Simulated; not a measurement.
# Structure search for SnAs2

Theory: DFT PBE, scalar-relativistic, plane waves, PAW. All cells share a 420 eV cutoff and Γ-centred k meshes spaced at most about 0.3 Å⁻¹ (about 0.25 or finer for metals, 2π included). No spin polarisation.

Formation energies are uncorrected and refer to the elements' standard structures at the same level. The references include grey tin.

These are static total energies at zero pressure. Only the structures computed here compete, so a lower one can exist. The k mesh leaves some 4 meV/atom of noise in the energy of each metallic cell. No dispersion correction is applied, so the spacing and binding between layers, chains or molecules are poorly described (P-6m2), and this can change margins and order among such cells. The reference form of As is held partly by dispersion forces, which this level lacks.

Invented guesses were relaxed alike, and ends that match in structure were merged. ΔE counts from the first row. Coordination counts As atoms around Sn (those within 1.25 times the shortest such distance or 1.15 times the sum of covalent radii; a plus sign parts nearer from farther groups; the shortest distance is added where it is long for a bond). The ends were matched against large subsets of the Crystallography Open Database and the Materials Project, so a missing match doesn't prove that a structure is unreported.

```tsv
#	reached from	type and space group	atoms	Å³/atom	coordination	ΔE (meV/atom)	gap on mesh (eV)	in databases
1	3R molybdenite type (R3m)	R3m (No. 160)	3	24.1	Sn 6 from 3.2 Å	0	0.00	no match
2	random cell	R-3m (No. 166)	3	22.7	Sn 8	47	0.00	no match
3	Hg2Rh type (P4/mmm)	P4/mmm (No. 123)	3	25.0	Sn 8 from 3.1 Å	56	0.00	no match
4	Ti2Pd type (I4/mmm)	MoSi2 (C11b), I4/mmm (No. 139)	3	22.6	Sn 10 from 3.2 Å	62	0.00	no match
5	random cell	P6/mmm (No. 191)	3	23.2	Sn 12 from 3.3 Å	149	0.00	no match
6	random cell	F-43m (No. 216)	3	25.5	Sn 4+6	236	0.00	no match
7	Mg2Ge type (Fm-3m)	fluorite, Fm-3m (No. 225)	3	25.6	Sn 8	286	0.00	no match
8	NbS2 type (P-6m2)	P-6m2 (No. 187)	3	37.8	Sn 6 from 3.2 Å	387	0.00	no match
```

The lowest: Space group R3m (No. 160), trigonal, a = 3.611 Å, c = 19.220 Å. Sn has 6 As at 3.19–3.26 Å and 6 Sn at 3.61 Å; As on its first site has 3 As at 2.56 Å and 3 Sn at 3.19 Å; around As on its second site lie 3 As at 2.56 Å and 3 Sn at 3.26 Å. Its energy over the elements is +0.12 eV/atom. A positive value: parting into the elements would lower its energy. An observed structure of this formula, if there is one, may be missing.

```cif
data_structure
_symmetry_space_group_name_H-M 'R3m:H'
_symmetry_Int_Tables_number 160
_cell_length_a 3.6113
_cell_length_b 3.6113
_cell_length_c 19.2202
_cell_angle_alpha 90.000
_cell_angle_beta 90.000
_cell_angle_gamma 120.000
_cell_volume 217.08
loop_
_atom_site_label
_atom_site_type_symbol
_atom_site_symmetry_multiplicity
_atom_site_Wyckoff_symbol
_atom_site_fract_x
_atom_site_fract_y
_atom_site_fract_z
_atom_site_occupancy
Sn1 Sn 3 a 0.00000 0.00000 0.00172 1
As1 As 3 a 0.66667 0.33333 0.12708 1
As2 As 3 a 0.33333 0.66667 0.20450 1
```

The second: Space group R-3m (No. 166), trigonal, a = 5.252 Å, c = 8.542 Å. Sn has 8 As at 2.89–3.03 Å; around As lie 1 As at 2.76 Å, 4 Sn at 2.89–3.03 Å and 3 As at 3.03 Å. Counting As atoms around Sn, the first has Sn 6 from 3.2 Å and the second has Sn 8. The first holds As–As nets (shortest 2.56 Å); in the second the shortest As–As distance is 2.76 Å, near bonding range too. Cells relaxed within their symmetry can be saddle points.

```
Sn As
1.0
     2.62592    1.51607    2.84750
    -2.62592    1.51607    2.84750
     0.00000   -3.03215    2.84750
Sn As
1 2
Direct
  0.50000 0.50000 0.50000
  0.83835 0.83835 0.83835
  0.16165 0.16165 0.16165
```

Some types were kept out of the candidates beforehand, so the set may lack a known form.
